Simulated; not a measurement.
## Order or clustering in the alloy of InP and GaP, share of GaP 0.625

Calculated with an electronic-structure code (density functional theory, PAW, plane waves); no spin–orbit coupling unless a column names it. Zincblende supercells of 64 atoms, Ga20In12P32, each with another arrangement on the 32 mixed sites. Volume and atoms (shape held) were relaxed with PBEsol at the single k point (¼, ¼, ¼) without its symmetry partners; HSE06 is a single point at the single k point (¼, ¼, ¼) without its symmetry partners. A random alloy has 0.469 of its neighbour pairs on the mixed sites unlike.

```csv
cell,made as,"unlike share, first neighbours",second neighbours
A,clustered,0.354,0.417
B,quasirandom,0.469,0.417
C,random,0.469,0.458
D,unlike neighbours preferred,0.583,0.292
E,random,0.448,0.542
```

**Question.** Which arrangement is likely lowest, and does the alloy prefer like or unlike neighbours?

**Answer.** PBEsol: B and D (a tie); HSE06: B and D (a tie).

```
cell  PBEsol (meV per atom above the lowest)  HSE06 (meV per atom above the lowest)  volume per atom (Å³)
   A                                     6.0                                    5.8                 21.99
   B                                     0.1                                    0.0                 21.97
   C                                     2.9                                    2.9                 21.98
   D                                     0.0                                    0.0                 21.97
   E                                     2.3                                    2.2                 21.98
```

By PBEsol the spread is 0.38 eV for the cell, 32 meV per atom of the rarer kind; kT is 26 meV at 300 K and 86 meV at 1000 K. No preference is resolved: the energy doesn't follow the share of unlike first neighbours alone. The cell with the fewest unlike neighbours lies highest, so clustering costs energy.

One sample of each arrangement in one small cell. Such cells bear on short-range order within one coherent crystal, not on whether the alloy separates into two; ordered cells could also gain by a change of shape or angles that was held.

Time and hardware: 10 timed runs behind this (inputs of 64 atoms) needed 4.9 to 26 s of wall time each (median 15 s), on one NVIDIA GB200 GPU, with 8 threads of Arm Neoverse V2. Launch command: `dft run in.yaml --threads 8 --pin off --max-ram 118750MiB --runs-dir r --events-out ev --progress --plain --backend cuda --devices 0, --max-vram 170GiB`. The hosts were shared, so the times are rough. The program was a development build.
